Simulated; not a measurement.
## C started on a Li site in rocksalt LiCl, 64 atoms, charge +1

All numbers come from an electronic-structure code (PAW, plane waves, no spin–orbit coupling) at the single k point (¼, ¼, ¼) without its symmetry partners. The atoms were relaxed with PBEsol in a fixed cell; other functionals are single points on those atoms unless said otherwise. The valence top and gap of the host come from its small cell on a dense mesh, with the band extrema sought between the mesh points, lined up by the mean potential, PBEsol gap 6.34 eV, HSE06 gap 7.95 eV. The charge correction uses an assumed dielectric constant of 11.

Cell: a = 10.133 Å, b = 10.133 Å, c = 10.133 Å, α = 90.00°, β = 90.00°, γ = 90.00°.

Nearest atoms after relaxation, from the placed atom (for vacancies from the middle of the vacant sites): Cl at 1.95 Å, Cl at 1.95 Å, Cl at 1.95 Å, Cl at 2.91 Å, Cl at 2.91 Å, Cl at 2.92 Å, Li at 3.34 Å, Li at 3.35 Å.

Chemical potentials μ are those of reference phases of the elements at zero temperature by the same functional (the usual solids, diamond for C, grey Sn, and the molecules H2, N2, O2, F2, Cl2, Br2 and S8).

```tsv
functional	E(defect) − E(host) − Σ nμ + q·E_VBM (eV)	monopole (eV)	alignment (eV)	formation energy at E_F = VBM (eV)	moment (μB)	wall time, shared host
PBEsol	6.45	0.18	0.08	6.71	0 (no spin)	55 s on 7 threads of Neoverse-V2 (relaxation)
```

Task: Estimate the formation energy and moment that HSE06 gives on these atoms.

Result: 6.48 eV at E_F = VBM (6.22 eV before the monopole term 0.18 eV and the alignment 0.08 eV), moment 0 (no spin).

Task: How does the monopole term follow by hand for this cubic cell?

Result: q²·α·e²/(4πε₀)/(2εL) with the Madelung constant α = 2.837 and e²/4πε₀ = 14.40 eV·Å: 1 × 2.837 × 14.40 / (2 × 11 × 10.133) = 0.18 eV.

HSE06 one-electron levels near the gap (the ten most localised at most), from the host's valence top, not corrected for the charge's images:

```
level (eV)  spin  filling  atoms sharing it  element of the atom with most weight
     -0.30  both     2.00              29.6                                spread
     -0.29  both     2.00              23.9                                spread
     -0.18  both     2.00              22.8                                spread
     -0.16  both     2.00              24.1                                spread
     -0.14  both     2.00              26.6                                spread
     -0.07  both     2.00              25.3                                spread
      0.86  both     2.00               4.9                                     C
      5.11  both     0.00               3.9                                     C
      6.08  both     0.00               3.6                                     C
      6.11  both     0.00               3.5                                     C
```

All elements are taken at their own reference at once; growth conditions shift these energies, within the limits that competing phases set.

One k point and a cell of this size can leave errors of several tenths of an eV in such numbers.
